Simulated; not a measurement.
## Kick test of a cell of NaClO₄

It was reached by relaxing an invented guess, and it needn't be the stable form of this composition.

Method: DFT PBE, scalar-relativistic, plane waves, PAW. Settings: cutoff 420 eV, Γ-centred mesh 6×6×6 on the computed 12-atom cell, Gaussian smearing of 0.02 eV; no spin polarisation.

The cell below (12 atoms, space group Imma (No. 74)) is relaxed within its symmetry.

```cif
data_structure
_symmetry_space_group_name_H-M 'P 1'
_symmetry_Int_Tables_number 1
_cell_length_a 6.1268
_cell_length_b 6.1268
_cell_length_c 6.1268
_cell_angle_alpha 105.057
_cell_angle_beta 104.440
_cell_angle_gamma 119.397
_cell_volume 173.00
loop_
_atom_site_label
_atom_site_type_symbol
_atom_site_fract_x
_atom_site_fract_y
_atom_site_fract_z
_atom_site_occupancy
Na1 Na 0.12655 0.87655 0.25000 1
Na2 Na 0.87345 0.12345 0.75000 1
Cl1 Cl 0.37361 0.62361 0.75000 1
Cl2 Cl 0.62639 0.37639 0.25000 1
O1 O 0.35588 0.76336 0.59252 1
O2 O 0.23362 0.64214 0.90852 1
O3 O 0.23362 0.32510 0.59148 1
O4 O 0.67083 0.76336 0.90748 1
O5 O 0.32917 0.23664 0.09252 1
O6 O 0.76638 0.67490 0.40852 1
O7 O 0.76638 0.35786 0.09148 1
O8 O 0.64412 0.23664 0.40748 1
```

For the test it was strained at random (σ = 1.5 % a component), the atoms were moved at random (σ = 0.05 Å), and all was relaxed again on a coarse 4×4×4 mesh (in the run’s order of axes) with 0.10 eV smearing, with no symmetry imposed.

Task: What happens?

Result: It returns, within 1 meV/atom of the unmoved cell on that mesh and with the same symmetry when read at 0.1 Å (C2/c at 0.01 Å, so small strains and shifts remain). No instability shows in this cell; modes of other wave vectors, which need another repeat, aren't tested.

Wall-clock times with 12 atoms in the input, where recorded: PBE single point, 7.7 s; PBE cell relaxation (2 runs), 76 s to 4.7 min each. They ran on one thread of Arm Neoverse V2. Launch command: `dft run input.yaml --threads 1 --pin off --max-ram 2560MiB --backend cpu --events-out ev --progress --plain --runs-dir out`. The times give a sense of scale, and aren't a controlled comparison. The hosts were shared with other jobs. The program was a development build.
